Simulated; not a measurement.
An ordered 4-atom cell of KYS₂ on the rocksalt lattice (R-3m), relaxed with r2SCAN, was run in a PAW code under altered settings. All numbers are computed, without spin polarisation but where a row says otherwise.

```
CELL_PARAMETERS angstrom
2.02188 1.16733 7.31288
-2.02188 1.16733 7.31288
0.00000 -2.33466 7.31288
ATOMIC_POSITIONS crystal
K 0.00000 0.00000 0.00000
Y 0.50000 0.50000 0.50000
S 0.23429 0.23429 0.23429
S 0.76571 0.76571 0.76571
```

The base run's other keys:
```yaml
kpoints:
  mp_grid: { grid: [4, 4, 4] }
hamiltonian:
  xc: hse06
scf:
  occupations: { method: fixed }
  n_extra_bands: 5
```

It takes 15 iterations with 2017 plane waves at 420 eV and 13 k points, and leaves a mean stress of -0.12 GPa. The gap over this mesh is 3.322 eV.

Outcomes, with energy and stress as changes against the base:
```csv
setting,outcome,ΔF (meV/atom),Δ mean stress (GPa),gap on the mesh (eV),iterations
"PBE hybrid, exx coeff 1.5, omega 0.2078 1/Å",refused,–,–,–,–
"PBE hybrid, exx coeff 0.3, omega 0.2078 1/Å",converged,–,-0.1,3.527,13
scf.max_iter: 3,not converged,–,–,–,5
scf.occupations: fermi_dirac 0.05,converged,0.0,0.0,3.322,15
```
A dash marks a value that wasn't obtained or can't be compared. Stress is positive in compression.

- PBE hybrid, exx coeff 1.5, omega 0.2078 1/Å. The input is refused before any iteration. Error: invalid value for `hamiltonian.xc.exx.coeff`: must be finite and in (0, 1]; got 1.5
- PBE hybrid, exx coeff 0.3, omega 0.2078 1/Å. That is 30 % exact exchange, screened with ω = 0.2078 1/Å, against HSE06's 25 % screened at 0.208 1/Å. The mean stress moves by -0.1 GPa and the gap on the mesh by +0.205 eV (to 3.527). Totals of different functionals aren't comparable.
- scf.max_iter: 3. The run did not converge. It stopped after 5 iterations; the base needs 15. Nothing that it printed is a property of the solid. Error: did not converge after 3 iterations: dr2 = 2.37e-3 (threshold 1.00e-7), under the density mixer `msr1`, which `scf.mixing.algorithm: auto` chose by the deck's other keys (type `scf.mixing.algorithm: msr1` to keep it); this is the SCF of exchange-loop cycle 1 […]

Within 1 meV an atom, 0.1 GPa and 0.005 eV of the base stay: scf.occupations: fermi_dirac 0.05.

The program warns that its thresholds are loose for a hybrid's stress.

Timing: 4 of the runs behind this (inputs of 4 atoms; 1 unconverged or failed) lasted 3.3 to 14 s of wall time each, on 4 threads (processor not recorded). Of these: HSE06 single point, 14 s. Launch command: `dft run input.yaml --threads 4 --pin off --max-ram 3686MiB --backend cpu --events-out ev --progress --plain --runs-dir out`. The program was a development build.
